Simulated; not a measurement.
The calculation used DFT PBE, scalar-relativistic, plane waves, PAW. All cells share a 420 eV cutoff and Γ-centred k meshes spaced at most about 0.3 Å⁻¹ (about 0.25 or finer for metals, 2π included). No spin polarisation.

Temperature and zero-point effects are left out.

Compare these two cells of AlGa3Sb4, each relaxed at this level.

A.

```
CELL_PARAMETERS angstrom
4.39828 0.00000 0.00000
0.00000 4.39828 0.00000
0.00000 0.00000 12.42136
ATOMIC_POSITIONS crystal
Al 0.00000 0.00000 0.50000
Ga 0.00000 0.00000 0.00000
Ga 0.50000 0.50000 0.24957
Ga 0.50000 0.50000 0.75043
Sb 0.50000 0.00000 0.12481
Sb 0.00000 0.50000 0.37479
Sb 0.50000 0.00000 0.62521
Sb 0.00000 0.50000 0.87519
```

B.

```
CELL_PARAMETERS angstrom
4.38172 0.00000 0.00000
-2.19086 3.79468 0.00000
0.00000 0.00000 14.44171
ATOMIC_POSITIONS crystal
Al 0.33333 0.66667 0.49980
Ga 0.66667 0.33333 0.25009
Ga 0.66667 0.33333 0.75058
Ga 0.33333 0.66667 0.00023
Sb 0.66667 0.33333 0.43709
Sb 0.66667 0.33333 0.93744
Sb 0.33333 0.66667 0.18724
Sb 0.33333 0.66667 0.68735
```

Question: Which would you expect to be lower, and how large is the difference?

Answer: A is lower, by 10 meV/atom. A has Al and Ga ordered on zinc blende sites, space group P-4m2 (No. 115), 30.0 Å³/atom and no gap on its mesh; B has Al and Ga ordered on wurtzite sites, space group P3m1 (No. 156), 30.0 Å³/atom and no gap. Counting Sb atoms around Al and Ga (those within 1.25 times the shortest such distance or 1.15 times the sum of covalent radii), A and B both have Al 4, Ga 4. Both come from invented guesses.

For metals, differences of a few meV/atom aren't resolved. Spin–orbit coupling, which can matter for Sb, is left out. The zero gap of P-4m2, P3m1 may come from the functional, which often closes small gaps. Cells relaxed within their symmetry can be saddle points.
